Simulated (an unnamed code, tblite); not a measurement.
## A script for SnO (GFN2-xTB)

These are simulated results from tblite 0.8.0, not measurements. The cell was built from a prototype and was relaxed with r2SCAN in plane waves (unnamed code). It may be hypothetical. It is a single sheet, repeated along a and b, with vacuum along c. All runs are without spin polarisation.

In-plane lattice: a = 3.302 Å, b = 3.302 Å, γ = 120.0°; thickness between the outer nuclei 1.00 Å. Sn is surrounded by 3 O at 2.15 Å; O is surrounded by 3 Sn at 2.15 Å.

tblite solves periodic systems at the zone centre alone, so the script builds a cluster of 3×3×1 conventional cells (18 atoms), which folds in a coarse mesh of k points.

Input script:

```python
import json
from ase import Atoms
from ase.build import make_supercell
from ase.units import Bohr, GPa, Hartree
from tblite.interface import Calculator

atoms = Atoms(['Sn', 'O'],
              cell=[[3.30224254, 0.0, 0.0], [-1.65112127, 2.85982593, 0.0], [0.0, 0.0, 25.8029622]],
              scaled_positions=[[0.333333333, 0.666666667, 0.298493957], [0.666666667, 0.333333333, 0.337091984]],
              pbc=True)
cluster = make_supercell(atoms, [[3, 0, 0], [0, 3, 0], [0, 0, 1]])
calc = Calculator('GFN2-xTB', cluster.numbers, cluster.positions / Bohr, lattice=cluster.cell[:] / Bohr, periodic=cluster.pbc)
calc.set('temperature', 0.02 / Hartree)
calc.set('max-iter', 150)
res = calc.singlepoint()
levels = res.get('orbital-energies') * Hartree
nv = round(res.get('orbital-occupations').sum() / 2)
cells = len(cluster) // len(atoms)
out = {'energy_per_cell': res.get('energy') * Hartree / cells, 'homo': levels[nv - 1], 'lumo': levels[nv],
       'stress': (-res.get('virial') * Hartree / cluster.get_volume() / GPa).tolist(), 'charges': res.get('charges')[:len(atoms)].tolist(), 'electrons': 2 * nv / cells}
json.dump(out, open('results.json', 'w'))
for key, value in out.items():
    print(key, value)
```

Command: `python run.py`.

The log:

```
------------------------------------------------------------
  cycle        total energy    energy error   density error
------------------------------------------------------------
      1     -52.87555303923  -5.2883468E+01   1.0352734E+00
      2     -53.22784972488  -3.5229669E-01   1.3567715E+00
      3     -44.20499234079   9.0228574E+00   2.2268087E+00
      4     -48.58992433380  -4.3849320E+00   1.5674677E+00
      5     -55.42608495346  -6.8361606E+00   5.6928272E-01
      6     -55.53943853898  -1.1335359E-01   4.0686592E-01
      7     -55.71066470310  -1.7122616E-01   3.5275066E-01
      8     -55.71044499273   2.1971037E-04   3.5236073E-01
      9     -55.78106686657  -7.0621874E-02   3.0837570E-01
     10     -56.01991280246  -2.3884594E-01   6.7890961E-02
     11     -56.02598375998  -6.0709575E-03   4.4089580E-02
     12     -56.02734175780  -1.3579978E-03   3.8345495E-02
     13     -56.03258860813  -5.2468503E-03   9.5197502E-03
     14     -56.03281674137  -2.2813323E-04   3.2132880E-03
     15     -56.03283421498  -1.7473609E-05   2.0521435E-03
     16     -56.03284771601  -1.3501032E-05   6.1423577E-04
     17     -56.03284866048  -9.4447594E-07   3.3724862E-04
     18     -56.03284872449  -6.4005668E-08   3.1140363E-04
     19     -56.03284875965  -3.5161285E-08   3.0559642E-04
     20     -56.03284899634  -2.3669113E-07   1.6306034E-04
     21     -56.03284904527  -4.8924925E-08   7.3425803E-05
     22     -56.03284904546  -1.9400659E-10   4.8332541E-05
     23     -56.03284905007  -4.6116355E-09   2.8287891E-05
     24     -56.03284905007   1.5987212E-12   2.8298244E-05
     25     -56.03284904949   5.8296479E-10   3.2276122E-05
     26     -56.03284904725   2.2335769E-09   3.8752406E-05
     27     -56.03284904672   5.3309179E-10   3.9962189E-05
     28     -56.03284905177  -5.0495004E-09   1.5721355E-05
------------------------------------------------------------

energy_per_cell -169.41460951031482
homo -12.822943491405006
lumo -9.852266385198334
stress [[0.9025524198194064, -1.2898771242789027e-06, -4.581116108107047e-08], [-1.2898771243057956e-06, 0.9025508944013486, 2.5897731904729564e-08], [-4.581116107939875e-08, 2.589773190477623e-08, -0.587695994142184]]
charges [0.4422363644829358, -0.4422373952393781]
electrons 10.0
```

The cycle table is in hartree for the whole cluster, and the lines after it are in eV (the energy for one cell). The printed stress is in GPa and positive in compression, and the pressure is its mean diagonal, here averaged over the vacuum too.

GFN2-xTB gives a gap of 2.97 eV. On the same cell, plane-wave PBE (unnamed code, 12×12×1 k points and the special points) gives a gap of 1.63 eV and r2SCAN a gap of 1.88 eV; on shared hosts these took about 7 and 20 core-seconds on the 2-atom cell. Spin-orbit coupling, left out in all these runs, can cut or reorder the gap by tenths of an eV, up to about 1 eV with Pb or Bi. xTB was fitted to molecules, so gaps, charges and pressures of solids can be far off, and the gap also depends on the size of the cluster.

xTB was fitted mostly to molecules, and a small cluster samples few k points, so gaps, pressures and kinks along a curve can be far from a solid's.

Spin-orbit coupling is left out, which matters wherever the heavy atoms make up the band edges.
